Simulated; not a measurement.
The cell was built from the rocksalt type and relaxed in the same program; it needn't be a known or the stable phase. The listed cell was then made from it by scaling, straining or moving an atom.

GeS: DFT, PBE, all-electron LAPW, scalar-relativistic. What sets it apart from a plain run of this crystal: z strained by +1.5 % at fixed volume.

```yaml
crystal:
  lattice:
    - [0.0, 2.6978708687, 2.7588000302]
    - [2.6978708687, 0.0, 2.7588000302]
    - [2.6978708687, 2.6978708687, 0.0]
  atoms:
    - { symbol: Ge, position: [0.0, 0.0, 0.0] }
    - { symbol: S, position: [0.5, 0.5, 0.5] }
kpoints:
  mp_grid: { grid: [14, 14, 14] }
scf:
  occupations: { method: fermi_dirac, width: 0.05 }
hamiltonian:
  xc: pbe
  pseudopotentials: { kind: all_electron, lapw: { basis_error: 0.001 } }
output:
  forces: true
  stress: true
  eigenvalues: true
```

Output (standing set-up lines are left out):

```
LAPW: plane waves up to 7.204 Å⁻¹, error target 1.0e-3 eV per atom; small_component_spin mean_spin; S in spheres of 1.231 Å, 14 of its electrons in bands, Dirac shells []; Ge in spheres of 1.467 Å, 22 of its electrons in bands, Dirac shells []
Basis set: ecut = 197.70594731583608 eV, 259 PW (Γ), exchange–correlation at level 2
Symmetry: 16 space group operations
Space group: I4/mmm (ITA 139), of the structure as read, at distance tolerance 3.4e-5 Å
k-points: 244 of 2744
iter 1 solved again at ethr=1.82e-3 eV; its pass at ethr=1.00e-1 eV (dr2=6.54e-1 eV) is discarded
SCF iter   1: F=—  HF=-67979.604693 eV  |F-HF|=—  |Δ(HF+E_count)|=         —  Δρ=2.94e-2  dr2=6.54e-1  ethr=1.82e-3  ⟨swp⟩=2.0  Hψ=35201  notcnv=0
preconditioner: auto → Kerker (q_TF=auto, 2.679 Å⁻¹)  [metal: Δε(μ)=0.016 eV  Ē_g=19.405 eV  σ=0.050 eV  W_gap=0.08  n_scr=14 (ndim 8)  ℏωp=26.2 eV  f_vac=0.002  D(μ)=0.03/eV (n_scr^D=0)]
SCF iter   2: F=—  HF=-67979.408174 eV  |F-HF|=—  |Δ(HF+E_count)|=   1.97e-1  Δρ=1.45e-2  dr2=1.55e-1  ethr=1.82e-3  ⟨swp⟩=2.0  Hψ=17086  notcnv=0  defer=1
preconditioner: auto → none  [insulator: Δε(μ)=0.114 eV  Ē_g=19.646 eV  σ=0.050 eV  W_gap=0.51  n_scr=14 (ndim 8)  ℏωp=26.2 eV  f_vac=0.005  D(μ)=0.02/eV (n_scr^D=0)  ε∞_Penn≈2.8]
iter 3 solved again at ethr=9.26e-6 eV; its pass at ethr=4.30e-4 eV (dr2=3.33e-3 eV) is discarded
SCF iter   3: F=—  HF=-67979.394903 eV  |F-HF|=—  |Δ(HF+E_count)|=   1.33e-2  Δρ=3.62e-3  dr2=3.33e-3  ethr=9.26e-6  ⟨swp⟩=2.0  Hψ=28050  notcnv=0
SCF iter   4: F=—  HF=-67979.400659 eV  |F-HF|=—  |Δ(HF+E_count)|=         —  Δρ=1.22e-3  dr2=6.73e-4  ethr=9.25e-6  ⟨swp⟩=3.0  Hψ=17006  notcnv=0
the basis was enlarged: its passes take 39.1 KiB over the memory plan, 1 of 1 planned eigensolver slots
SCF iter   5: F=—  HF=-67979.398955 eV  |F-HF|=—  |Δ(HF+E_count)|=   1.70e-3  Δρ=5.99e-4  dr2=2.17e-4  ethr=1.87e-6  ⟨swp⟩=2.1  Hψ=16156  notcnv=0
SCF iter   6: F=—  HF=-67979.398973 eV  |F-HF|=—  |Δ(HF+E_count)|=   1.74e-5  Δρ=6.49e-5  dr2=2.19e-6  ethr=6.03e-7  ⟨swp⟩=2.0  Hψ=16126  notcnv=0
SCF iter   7: F=-67979.398974 eV  HF=-67979.398974 eV  |F-HF|=1.42e-8  |Δ(HF+E_count)|=   1.55e-6  Δρ=8.76e-6  dr2=2.83e-8  ethr=6.07e-9  ⟨swp⟩=2.9  Hψ=16698  notcnv=0
SCF 1 converged in 7 iterations: F = -67979.398974 eV  dr2 = 2.83e-8
SCF converged after 7 iterations
Free energy (F): -67979.398974 eV
Harris-Foulkes:  -67979.398974 eV  (|F-HF|=1.42e-8)
Internal energy: -67979.398764 eV  (E = F + TS)
E sigma→0 (E₀):  -67979.398869 eV
Entropy (-TS):   -0.000210 eV (-0.105 meV/atom)
Fermi energy:    10.016363 eV
--- Per-component energies (eV) ---
  E_band       = -2276.671108
  E_kinetic    = 69224.258861
  E_xc         = -2866.734012
  E_electrostatic = -134336.923613  (all electrons and nuclei)
  E_smearing   = -0.000210  (= −TS)
  E_closure    = 0.000000  (closes the sum)
  E_atoms      = -67970.382358  (free atoms, spherical and without spin; not in F)
  Σ components = -67979.398974   (vs F -67979.398974, Δ=0.00e0)
  Basis errors (estimates in eV, not in F): energy 3.6e-4 per atom: plane waves 3.4e-4 (1.9e-4 summed), levels above the bands 4.2e-54, relativity 6.0e-8, radial functions 2.2e-5, core shells 4.3e-12; eigenvalues (radial functions only) 1.9e-5; not estimated: angular momenta, meshes, grids; target (lapw.basis_error) 1.0e-3; muffin-tin radii S 1.231 Å, Ge 1.467 Å
--- Forces (eV/Å), atoms counted from 1 ---
  atom   1  Ge     0.00000000     0.00000000     0.00000000
  atom   2  S      0.00000000     0.00000000    -0.00000000
  max |Σ_I F_I| component: 5.92e-31 eV/Å
--- Stress (GPa, compression-positive) ---
        1.210550       0.000000       0.000000
        0.000000       1.210550       0.000000
        0.000000       0.000000      -2.148101
  P = ⅓ Tr σ = 0.0910 GPa (0.910 kbar)
--- Band table (eV; the first three rows and the last of 244) ---
  k-point 0: bands = ["-196.3281", "-154.4836", "-141.1092", "-141.1092", "-141.1091", "-101.6224", "-101.6123", "-101.6123", "-15.3680", "-15.3667", "-15.3667", "-15.3608", "-15.3593", "-5.1454", "4.6865", "7.0958", "7.0958", "7.3424", "13.9365", "14.5246", "14.5246", "15.7313"]
  k-point 1: bands = ["-196.3281", "-154.4836", "-141.1092", "-141.1092", "-141.1091", "-101.6224", "-101.6123", "-101.6123", "-15.3681", "-15.3666", "-15.3665", "-15.3606", "-15.3594", "-5.0902", "4.3482", "7.1013", "7.2147", "7.4751", "13.6009", "14.1386", "14.1510", "15.8848"]
  k-point 2: bands = ["-196.3281", "-154.4836", "-141.1092", "-141.1092", "-141.1091", "-101.6224", "-101.6123", "-101.6123", "-15.3684", "-15.3662", "-15.3659", "-15.3599", "-15.3596", "-4.9274", "3.5945", "7.1201", "7.2465", "7.9469", "12.8933", "13.3565", "13.3987", "16.1100"]
  k-point 243: bands = ["-196.3281", "-154.4836", "-141.1092", "-141.1092", "-141.1091", "-101.6224", "-101.6123", "-101.6123", "-15.3803", "-15.3643", "-15.3573", "-15.3573", "-15.3554", "-3.2394", "2.8064", "3.2207", "5.4634", "5.4634", "12.7461", "15.6024", "15.6024", "16.0583"]
```

Cost: the run behind this (2 atoms in its input) took 28 s on one thread (processor not recorded). The program was a development build.
